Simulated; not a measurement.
Computed with DFT PBE, scalar-relativistic, plane waves, PAW, and for the lanthanide a 4f-in-core norm-conserving potential. All cells share a 690 eV cutoff and Γ-centred k meshes spaced at most about 0.3 Å⁻¹ (about 0.25 or finer for metals, 2π included). No spin polarisation.

All energies are static (0 K, no zero-point motion).

Two forms of Sm2I were relaxed alike.

A.

Space group R-3m:H (No. 166). a = 3.698 Å, b = 3.698 Å, c = 25.534 Å, α = 90.00°, β = 90.00°, γ = 120.00°
```
atom  site  symmetry       x       y       z
  Sm    6c        3m  0.3333  0.6667  0.7350
   I    3b       -3m  0.6667  0.3333  0.8333
```

B.

Space group Fm-3m (No. 225). a = 7.345 Å, b = 7.345 Å, c = 7.345 Å, α = 90.00°, β = 90.00°, γ = 90.00°
```tsv
atom	site	symmetry	x	y	z
Sm	8c	-43m	0.2500	0.7500	0.7500
I	4a	m-3m	0.0000	0.0000	0.0000
```

Task: Which would you expect to be lower, and how large is the difference?

Result: A is lower, by 170 meV/atom. A has space group R-3m (No. 166), 33.6 Å³/atom and no gap on its mesh; B has the anti-fluorite type, space group Fm-3m (No. 225), 33.0 Å³/atom and no gap. Counting I atoms around Sm (those within 1.25 times the shortest such distance or 1.15 times the sum of covalent radii, 1.27 where that leaves under three), A has Sm 3 and B has Sm 4. Both come from invented guesses. The lowest form computed isn't among them: it has the anti-cadmium iodide type, space group P-3m1 (No. 164), 33.8 Å³/atom and lies 254 meV/atom below the best shown.

These runs have no spin–orbit coupling, which can matter for I. In R-3m, Fm-3m an odd number of valence electrons (the lanthanide is held trivalent, its 4f shell in the core) allows no gap without spin; another valence of the lanthanide, a larger cell or a magnetic state could open one. Cells relaxed within their symmetry can be saddle points. Some candidate types were left out of the draw beforehand, so a known form may be missing.

The lanthanide is trivalent by construction, without f bands, f moments or other valences.
